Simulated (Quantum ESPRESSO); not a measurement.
PtS in Quantum ESPRESSO: the effect of functional

Crystal: PtS.

```
CELL_PARAMETERS angstrom
3.52876 0.00000 0.00000
-1.76438 3.05600 0.00000
0.00000 0.00000 3.44390
ATOMIC_POSITIONS crystal
Pt 0.00000 0.00000 0.00000
S 0.66667 0.33333 0.50000
```

The cell comes from a database or a generator and needn't be the stable form of this composition.

Alike in all runs:

* Program: Quantum ESPRESSO 7.5
* Task: single point
* Potentials or basis: PseudoDojo 0.4.1 SR LDA standard
* Cutoff: 1034 eV
* Density cutoff: 4136 eV
* k mesh: 6 × 6 × 6
* Occupations: gaussian, width 0.05 eV
* Spin: collinear spin, ferromagnetic start
* Starting moments: [2.0, 0.0] μB
* Hubbard terms: Pt d U = 6 eV

Question: One run gave: pressure -18.9 GPa. Which functional did it use?
A. PBEsol
B. PW91
C. PBE
D. LDA
E. revPBE

Answer: D.

| functional | pressure (GPa) |
| --- | --- |
| LDA | -18.9 |
| PBEsol | -16.8 |
| PBE | -11.3 |
| revPBE | -9.5 |
| RPBE | -8.8 |
| PW91 | -11.1 |

Caveats: the potentials were made for another functional, which shifts forces and pressure (some runs).

Time and hardware: 6 timed runs behind this (inputs of 2 atoms) took 21 to 28 s of wall time each (median 24 s), on 2 MPI ranks of Arm Neoverse V2. Among them: LDA+U single point, 21 s; PBEsol+U single point, 28 s. The times give a sense of scale, and aren't a controlled comparison. The hosts were shared, so the times are rough.
